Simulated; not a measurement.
All numbers below come from DFT PBE, scalar-relativistic, plane waves, PAW. Settings: cutoff 420 eV, Γ-centred meshes spaced at most about 0.3 Å⁻¹, and about 0.25 Å⁻¹ or finer for metals (2π included), Gaussian smearing. No spin polarisation.

These are static total energies at zero pressure.

Two forms of LuBe3 were relaxed alike.

A.

Space group Fm-3m (No. 225). a = 5.876 Å, b = 5.876 Å, c = 5.876 Å, α = 90.00°, β = 90.00°, γ = 90.00°
```tsv
atom	site	symmetry	x	y	z
Lu	4a	m-3m	0.0000	0.0000	0.0000
Be	4b	m-3m	0.5000	0.0000	0.0000
Be	8c	-43m	0.2500	0.7500	0.7500
```

B.

Space group P6_3/mmc (No. 194). a = 5.904 Å, b = 5.904 Å, c = 3.623 Å, α = 90.00°, β = 90.00°, γ = 120.00°
```tsv
atom	site	symmetry	x	y	z
Lu	2d	-6m2	0.3333	0.6667	0.7500
Be	6h	mm2	0.1215	0.2431	0.2500
```

**Question.** Which would you expect to be lower, and how large is the difference?

**Answer.** B is lower, by 122 meV/atom. A has the BiF3 (D0_3) type, space group Fm-3m (No. 225), 12.7 Å³/atom and no gap on its mesh; B has the Ni3Sn (D0_19) type, space group P6_3/mmc (No. 194), 13.7 Å³/atom and no gap. Counting all near atoms (those within 1.25 times the shortest distance at each site; a plus sign parts nearer from farther groups), A has Lu 8+6, Be 8+6 and B has Lu 12, Be 6. The lower one is the more open, so pressure narrows the difference. In A, Lu is surrounded by 8 Be at 2.54 Å and 6 Be at 2.94 Å; around Be on a site of symmetry m-3m lie 8 Be at 2.54 Å and 6 Lu at 2.94 Å; around Be on a site of symmetry -43m lie 4 Be at 2.54 Å, 4 Lu at 2.54 Å and 6 Be at 2.94 Å. In B, around Lu lie 12 Be at 2.82–2.99 Å, 2 Lu at 3.62 Å and 6 Lu at 3.86 Å; Be has 6 Be at 2.15–2.20 Å and 4 Lu at 2.82–2.99 Å. Both come from invented guesses.

Cells relaxed within their symmetry can be saddle points.
